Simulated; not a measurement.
# Convergence notes, G0W0 on AlInAs2 (ordering on zincblende)

An ordered 4-atom cell of AlInAs2 on the zincblende lattice (P-4m2), relaxed with r2SCAN; one-shot G0W0 without spin-orbit coupling. The calculation is spin-unpolarised, and the structure need not be a phase that has been made.

```cif
data_structure
_symmetry_space_group_name_H-M 'P 1'
_symmetry_Int_Tables_number 1
_cell_length_a 4.1608
_cell_length_b 4.1608
_cell_length_c 5.8893
_cell_angle_alpha 90.000
_cell_angle_beta 90.000
_cell_angle_gamma 90.000
_cell_volume 101.96
loop_
_atom_site_label
_atom_site_type_symbol
_atom_site_fract_x
_atom_site_fract_y
_atom_site_fract_z
_atom_site_occupancy
Al1 Al 0.00000 0.00000 0.00000 1
As1 As 0.00000 0.50000 0.22853 1
In1 In 0.50000 0.50000 0.50000 1
As2 As 0.50000 0.00000 0.77147 1
```

Gaps are read over the mesh points alone. G0W0 values are finite-basis, finite-mesh values.
```tsv
start	potentials	frequency model	mesh	empty bands	screening cutoff (eV)	Kohn-Sham gap (eV)	G0W0 gap (eV)	rough cost
PBE	PAW	contour deformation	4×4×2	165	80	0.67	1.32	90 core-seconds
PBE	PAW	contour deformation	4×4×2	383	140	0.67	1.30	9 core-minutes
PBE	PAW	contour deformation	4×4×2	704	210	0.67	1.28	30 core-minutes
HSE06	PAW	contour deformation	4×4×2	383	140	1.49	1.76	16 core-minutes
r2SCAN	PAW	contour deformation	4×4×2	383	140	1.19	1.58	9 core-minutes
PBE	PAW	Godby-Needs pole	4×4×2	383	140	0.67	1.38	7 core-minutes
PBE	PAW	contour deformation	4×4×4	165	80	0.67	1.36	4 core-minutes
PBE	norm-conserving	contour deformation	4×4×2	383	140	0.67	1.33	16 core-minutes
```

G0W0 moves the gap on the mesh from 0.67 eV (PBE) to 1.28 eV (direct at Γ). Renormalisation factors Z lie between 0.71 and 0.76.

Raising bands and cutoff together moves the gap by -0.02 eV (80 to 140 eV), then -0.02 eV (140 to 210 eV); the last step is small, which bounds nothing strictly. Starting from HSE06 (1.49 eV against PBE's 0.67 eV) gives 1.76 eV, +0.46 eV from G0W0@PBE at the same screening cutoff. Starting from r2SCAN (1.19 eV against PBE's 0.67 eV) gives 1.58 eV, +0.28 eV from G0W0@PBE at the same screening cutoff. The Godby-Needs plasmon pole differs from contour deformation by +0.08 eV. A 4×4×4 mesh in place of 4×4×2 changes the opening over PBE by +0.04 eV (the gap on the mesh by +0.04 eV). Norm-conserving potentials (wave cutoff 1143 eV against 420 eV) shift the quasiparticle gap by +0.03 eV and the PBE gap by 0.00 eV. On these meshes the dielectric constant comes out too large, which adds an error that these runs don't bound. r2SCAN runs take a wave cutoff of 500 eV.

With a shallow d shell on the cation, G0W0 converges slowly in bands and cutoff, so these values are in doubt.

Hardware used for the timed runs behind this: 2 threads of Arm Neoverse V1. The hosts were shared, and the program was a development build.
